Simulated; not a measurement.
Method: DFT PBE, scalar-relativistic, plane waves, PAW. All cells share a 420 eV cutoff and Γ-centred k meshes spaced at most about 0.3 Å⁻¹ (about 0.25 or finer for metals, 2π included). No spin polarisation.

All energies are static (0 K, no zero-point motion).

Problem. Order these relaxed structures of Sr4Ta2O by energy, lowest first, with the energy over the lowest of them.
A.

```
CELL_PARAMETERS angstrom
3.66927 0.00000 0.00000
0.00000 3.66927 0.00000
0.00000 0.00000 16.76919
ATOMIC_POSITIONS crystal
Sr 0.50000 0.50000 0.97145
Sr 0.00000 0.00000 0.20930
Sr 0.00000 0.00000 0.62400
Sr 0.50000 0.50000 0.41163
Ta 0.00000 0.00000 0.82778
Ta 0.50000 0.50000 0.76448
O 0.00000 0.00000 0.94635
```

B.

```
CELL_PARAMETERS angstrom
3.62789 0.00000 0.00000
0.00000 3.62789 0.00000
0.00000 0.00000 34.23909
ATOMIC_POSITIONS crystal
Sr 0.00000 0.50000 0.65090
Sr 0.50000 0.00000 0.55007
Sr 0.00000 0.50000 0.86509
Sr 0.50000 0.00000 0.75128
Sr 0.50000 0.00000 0.13491
Sr 0.00000 0.50000 0.24872
Sr 0.50000 0.00000 0.34910
Sr 0.00000 0.50000 0.44993
Ta 0.50000 0.00000 0.93733
Ta 0.00000 0.50000 0.06267
Ta 0.00000 0.50000 0.97595
Ta 0.50000 0.00000 0.02405
O 0.50000 0.00000 0.87967
O 0.00000 0.50000 0.12033
```

C.

```
CELL_PARAMETERS angstrom
3.72570 0.00000 0.00000
0.00000 3.72570 0.00000
0.00000 0.00000 30.23385
ATOMIC_POSITIONS crystal
Sr 0.50000 0.00000 0.36417
Sr 0.00000 0.50000 0.45844
Sr 0.00000 0.50000 0.63583
Sr 0.50000 0.00000 0.54156
Sr 0.00000 0.50000 0.85948
Sr 0.50000 0.00000 0.14052
Sr 0.00000 0.50000 0.25509
Sr 0.50000 0.00000 0.74491
Ta 0.00000 0.50000 0.97310
Ta 0.50000 0.00000 0.93624
Ta 0.50000 0.00000 0.02690
Ta 0.00000 0.50000 0.06376
O 0.50000 0.00000 0.45759
O 0.00000 0.50000 0.54241
```

Solution. B (0 meV/atom), C (42 meV/atom), A (93 meV/atom). Forms: B P4/nmm; C P4/nmm; A P4mm. Counting Sr or Ta atoms around O (for each partner element, those within 1.25 times its shortest distance or 1.15 times the sum of covalent radii, where it is the nearest in units of that sum or under 1.3; a plus sign parts groups by distance over the sum of covalent radii): B has O 1+4; C has O 6; A has O 1+4. All come from invented guesses.

These runs have no spin–orbit coupling, which can matter for Ta. Cells relaxed within their symmetry can be saddle points. Some types were kept out of the candidates beforehand, so the set may lack a known form.
